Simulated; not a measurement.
Here is an unrelaxed guess for BeS.

```
CELL_PARAMETERS angstrom
2.84840 0.00000 0.00000
0.00000 3.21518 0.00000
0.00000 0.00000 7.42873
ATOMIC_POSITIONS crystal
Be 0.50000 0.50000 0.17805
Be 0.50000 0.50000 0.82195
Be 0.00000 0.00000 0.50000
S 0.50000 0.00000 0.32195
S 0.00000 0.50000 0.00000
S 0.50000 0.00000 0.67805
```

Method: DFT PBE, scalar-relativistic, plane waves, PAW. Plane waves to 420 eV, a k mesh through Γ of 6×6×4 on the computed 6-atom cell and Gaussian smearing (0.10 eV); no spin polarisation.

The zero of energy is the elements' standard structures at the same level; no fitted shifts are applied.

Problem. Estimate its pressure, forces and energy as it stands.

Solution. The pressure is 45.1 GPa (the mean over three directions, positive in compression), the largest force is 1.41 eV/Å, and the energy is −0.15 eV/atom against the elements. The shortest distance is 1.93 Å.

Problem. Is it a good guess?

Solution. A rough one: relaxing gains about 0.51 eV/atom in 11 ionic steps and ends at −0.664 eV/atom on the finer mesh. The symmetry stays Pmmm (No. 47). The volume per atom grows by 35.7 %, from 11.3 to 15.4 Å³. The shortest distance goes from 1.93 Å (Be–S) to 2.11 Å (Be–S). Conventional cell: a = 3.281 Å, b = 3.497 Å, c = 8.045 Å. Be on a site of symmetry mm2 has 4 S at 2.11–2.13 Å; around Be on a site of symmetry mmm lie 4 S at 2.21 Å; S on a site of symmetry mm2 is surrounded by 4 Be at 2.13–2.21 Å; 1 more site not described.

The last run used a 12×10×6 mesh (in the run's order of axes) for its 6-atom cell and Gaussian smearing of 0.02 eV. The reference form of S is held partly by dispersion forces, which this level lacks. The relaxation can't lower the symmetry of the start, and the grade says only how near the guess is to its own end. A later test with randomly moved atoms led to a structure 106 meV/atom lower, so this end is a saddle point or a shallow minimum.

Wall-clock times with 6 atoms in the input, where recorded: PBE single point, 2.9 s; PBE cell relaxation (2 runs), 23 to 48 s each. They ran on one thread of Arm Neoverse V2. Launch command: `dft run input.yaml --threads 1 --pin off --max-ram 2560MiB --backend cpu --events-out ev --progress --plain --runs-dir out`. The times give a sense of scale, and aren't a controlled comparison. The hosts were shared, and the program was a development build.
